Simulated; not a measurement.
# NiO, settings compared

Launch command:

```bash
dft run input.yaml --threads 1 --pin off --max-ram 2560MiB --backend cpu --events-out ev --progress --plain --runs-dir out
```

The input file (plane waves):

```yaml
crystal:
  lattice:
    - [4.24806186, 2.12403093, 2.12403093]
    - [2.12403093, 4.24806186, 2.12403093]
    - [2.12403093, 2.12403093, 4.24806186]
  atoms:
    - { symbol: Ni, position: [0.0, 0.0, 0.0], spin: 1.6 }
    - { symbol: Ni, position: [0.5, 0.5, 0.5], spin: -1.6 }
    - { symbol: O, position: [0.25, 0.25, 0.25] }
    - { symbol: O, position: [0.75, 0.75, 0.75] }
kpoints:
  mp_grid: { grid: [7, 7, 7], shift: [0, 0, 0] }
magnetization:
  spin_polarized: true
scf:
  occupations: { method: fermi_dirac, width: 0.0355 }
hamiltonian:
  pseudopotentials: { kind: paw }
  xc: r2scan
basis:
  ecutwfc: 500
output:
  forces: true
  stress: true
  eigenvalues: true
```

Origin of the cell: a known structure type with other elements, at an estimated volume, so it need not be a known compound.

Output of this run (shortened):

```
basis.fft_grid_basis auto: the FFT boxes are laid along the combinations [[1, 0, -1], [0, 1, -1], [0, 0, 1]] of the cell's own vectors, 3.004, 3.004 and 5.203 Å long. The dense box has 24×24×40 points. […]
Pseudopotentials: kind: paw
Pseudopotential: Ni, paw, valence charge 18, recommended cutoff 500 eV (meta_gga), Ni.paw
Pseudopotential: O, paw, valence charge 6, recommended cutoff 500 eV (meta_gga), O.paw
Functional definition: r2SCAN
  exchange = r2scan_x(k0 = k0, k1 = k1, a1 = a1)
  correlation = r2scan_c
Crystal: 4 atoms, lattice volume = 38.330 Å³
Basis set: ecut = 500 eV, 1007 PW (Γ), FFT grids on a1−a3, a2−a3, a3, exchange–correlation on 96×96×160 points (64 copies of the dense FFT grid, shifted against one another)
Bands: 31, of which v1, the nominal top of the filled ones, is band 24 counted from 1 (23 counted from 0)
Symmetry: 12 space group operations
[… 11 lines left out …]
Starting moments: Σ|m| = 3.2 μB on 2 of 4 sites
Starting magnetic order: antiferromagnet; a translation exchanges its spin sublattices: spin-degenerate at every k-point
Functional: x = r2scan, c = r2scan; τ floored in thin density (d = 2e-4 eV/Å³)
SCF iter   1: F=—  HF=-12824.111429 eV  Δρ=1.28e-1  dr2=1.50e1  dr2_τ=2.65e-2  dr2_m=4.85e-1  M=0.000 μB ∫|m|=2.665 μB
SCF iter   2: F=—  HF=-12826.008069 eV  Δρ=6.69e-2  dr2=1.68e0  dr2_τ=9.45e-2  dr2_m=7.21e-1  M=0.000 μB ∫|m|=3.369 μB  defer=72  κ⁻¹=1.0e0(r=1)
SCF iter   3: F=—  HF=-12826.019419 eV  Δρ=4.33e-2  dr2=2.82e-1  dr2_τ=1.69e-2  dr2_m=3.67e-1  M=0.000 μB ∫|m|=3.306 μB  defer=69  κ⁻¹=7.4e-3(r=2)
SCF iter   4: F=—  HF=-12827.288318 eV  Δρ=2.65e-2  dr2=5.22e-2  dr2_τ=3.37e-3  dr2_m=1.91e-1  M=0.000 μB ∫|m|=3.533 μB  defer=99
SCF iter   5: F=—  HF=-12827.212780 eV  Δρ=2.07e-2  dr2=4.33e-1  dr2_τ=4.26e-3  dr2_m=1.90e-2  M=0.000 μB ∫|m|=3.424 μB  defer=111
[… 3 lines left out …]
SCF iter   9: F=—  HF=-12827.129699 eV  Δρ=2.57e-4  dr2=1.18e-5  dr2_τ=4.12e-7  dr2_m=1.94e-5  M=0.000 μB ∫|m|=3.494 μB  defer=123  κ⁻¹=8.4e-6(r=4)
SCF iter  10: F=—  HF=-12827.129714 eV  Δρ=6.71e-5  dr2=2.86e-6  dr2_τ=7.93e-8  dr2_m=7.53e-7  M=0.000 μB ∫|m|=3.495 μB  defer=123  κ⁻¹=6.1e-7(r=5)
SCF iter  11: F=—  HF=-12827.129721 eV  Δρ=3.45e-5  dr2=1.82e-7  dr2_τ=1.06e-8  dr2_m=2.78e-7  M=0.000 μB ∫|m|=3.495 μB  defer=123  κ⁻¹=1.9e-7(r=6)
SCF iter  12: F=—  HF=-12827.129721 eV  Δρ=8.71e-6  dr2=1.55e-8  dr2_τ=9.57e-10  dr2_m=2.30e-8  M=0.000 μB ∫|m|=3.495 μB  defer=123  κ⁻¹=1.4e-8(r=7)
SCF iter  13: F=-12827.129721 eV  HF=-12827.129721 eV  Δρ=9.93e-6  dr2=4.15e-8  dr2_τ=5.71e-10  dr2_m=2.15e-8  M=0.000 μB ∫|m|=3.495 μB
SCF 1 converged in 13 iterations: F = -12827.129721 eV  dr2 = 4.15e-8
this state was not tested for a lower state beside it, because the mixer in use, unlike msr1, does not test its closes by its own steps (another_mixer; see scf.mixing.algorithm and scf.lower_state_search)
SCF converged after 13 iterations
Magnetization: 0.0000 μB (24.0000 up, 24.0000 down)
Absolute magnetization: 3.4916 μB (∫|ρ↑−ρ↓|, with the PAW one-centre terms)
Spin contamination: 1.8288 ħ² per cell (⟨S²⟩ above its minimum at these occupations)
Per-site moments (μB) at R_I (Å): [(1.594125, 0.876163), (-1.594125, 0.876163), (2.102e-16, 0.876163), (-2.020e-16, 0.876163)]
Free energy (F): -12827.129721 eV
Harris-Foulkes:  -12827.129721 eV  (|F-HF|=3.03e-8)
Internal energy: -12827.129721 eV  (E = F + TS)
E sigma→0 (E₀):  -12827.129721 eV
Fermi energy:    13.479538 eV
--- Per-component energies (eV) ---
  E_band       = -764.025802
  E_kinetic    = 899.967708
  E_local      = -8177.260314  (includes V_loc(G=0)·N_el)
  E_nonlocal   = 1393.112054
  E_hartree    = 3366.094593
  E_xc         = -298.503666
  E_vxc        = -434.400975  (∫ρ·V_xc dr)
  E_paw        = -3617.136915  (= ΣΔE_a)
  E_vpaw       = -1206.505551  (= ΣTr[D̂ρ^β])
  E_aug_tail   = 0.002387  (compensation charges beyond the density's cutoff)
  E_vtau       = 28.852319  (kinetic-family band-sum trace: ∫τ·v_τ [+ j·A + Jᵃ·Aᵃ] dr)
  E_ewald      = -6392.741549
  E_core_change = -0.664019  (= ΣΔE_core)
  E_smearing   = -0.000000  (= −TS)
[… 2 lines left out …]
--- Forces (eV/Å), atoms counted from 1 ---
  atom   1  Ni    -0.000000    -0.000000     0.000000
  atom   2  Ni     0.000000     0.000000    -0.000000
  atom   3  O     -0.000000    -0.000000    -0.000000
  atom   4  O      0.000000     0.000000     0.000000
  max |Σ_I F_I| component: 0.0 eV/Å
--- Stress (GPa, compression-positive) ---
      -11.571586      -0.168700      -0.168700
       -0.168700     -11.571586      -0.168700
       -0.168700      -0.168700     -11.571586
  P = ⅓ Tr σ = -11.5716 GPa (-115.716 kbar)
```

The same input was run again with these changes:

1. `hamiltonian.pseudopotentials` { kind: paw } → { kind: nc, accuracy: standard }; `hamiltonian.hubbard` default → { sites: [{ species: Ni, l: d, u_eff: 2.0 }], double_counting: fll }
2. `hamiltonian.hubbard` default → { sites: [{ species: Ni, l: d, u_eff: 1.0 }], double_counting: fll }; `hamiltonian.xc` r2scan → revpbe; `accuracy` default → low
3. `kpoints.mp_grid.shift` [0, 0, 0] → [0.5, 0.5, 0.5]
4. `scf.occupations.width` 0.0355 → default; `scf.occupations.method` fermi_dirac → tetrahedron_uncorrected

| run | end | SCF iterations | P (GPa) | max force component (eV/Å) | moment (μB) | ΔE(σ→0) (meV/atom) |
| --- | --- | --- | --- | --- | --- | --- |
| base | converged | 13 | -11.57 | 0.000 | 0.00 | 0 |
| 1 | converged | 14 | -25.86 | 0.000 | 0.00 | – |
| 2 | converged | 13 | -1.17 | 0.000 | 0.00 | – |
| 3 | converged | 13 | -11.57 | 0.000 | 0.00 | 0.02 |
| 4 | converged | 16 | -11.57 | 0.000 | 0.00 | 0.00 |

Energies are compared only where functional, datasets, charge and starting cell are the same.

Not properties of the system: run 2 (too coarse or loose: `accuracy` = low).

Caveats of the base run: one start, so the magnetic state may not be the lowest.

Run 1: the cutoff lies below the datasets' advice; the norm-conserving files were made for PBE, not for this functional.
Run 2: forces of this functional can be a tenth off on datasets made under PBE.

Time of the base run: 12 s on 1 thread of AMD EPYC 7R13 Processor (Zen 3) (shared host), peak memory 0.55 GiB, from the program's own first density.
